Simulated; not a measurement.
## CeS2 in the fluorite structure

The computed numbers are results of PBE, scalar-relativistic (no spin polarisation) in a plane-wave PAW code at 420 eV, Γ-centred 4×4×4 mesh, 0.05 eV Gaussian smearing; PAW files: the program's generated set soft_2.

```
CELL_PARAMETERS angstrom
0.00000 6.56782 6.56782
6.56782 0.00000 6.56782
3.28391 3.28391 0.00000
ATOMIC_POSITIONS crystal
Ce 0.00000 0.00000 0.00000
S 0.12500 0.12500 0.25000
S 0.37500 0.37500 0.75000
Ce 0.00000 0.50000 0.00000
S 0.12500 0.62500 0.25000
S 0.37500 0.87500 0.75000
Ce 0.50000 0.00000 0.00000
S 0.62500 0.12500 0.25000
S 0.87500 0.37500 0.75000
Ce 0.50000 0.50000 0.00000
S 0.62500 0.62500 0.25000
S 0.87500 0.87500 0.75000
```

The start was a prototype's sites filled with these elements. The Crystallography Open Database lists the compound in space group Pnma, so this is a trial structure.

The cell above (space group Fm-3m at a tolerance of 0.05 Å) comes from a relaxation within its symmetry on a finer mesh. All atoms were then moved at random (spread 0.10 Å) and the cell was relaxed without symmetry.

Q: What does it relax into?

A: It returns: the energy ends within 0.1 meV/atom of the undisturbed cell and space group Fm-3m is found again (tolerance 0.05 Å). The test covers only distortions that fit this cell.

(step (a selection, trial steps included), E − E(end) (meV/atom)): (1, 55.9), (2, 6.2), (3, 0.0), (4, 0.0)

Spin–orbit coupling, which matters for such heavy elements, is left out. The k-mesh is coarse, so small energy differences aren't converged.

Wall-clock times with 12 atoms in the input, where recorded: PBE single point, 16 s; PBE cell relaxation, 4.2 min. They ran on 2 threads of Arm Neoverse V2. Launch command: `dft run input.yaml --threads 2 --pin off --max-ram 2662MiB --backend cpu --events-out ev --progress --plain --runs-dir out`. This isn't a like-for-like benchmark. The hosts were shared, and the program was a development build.
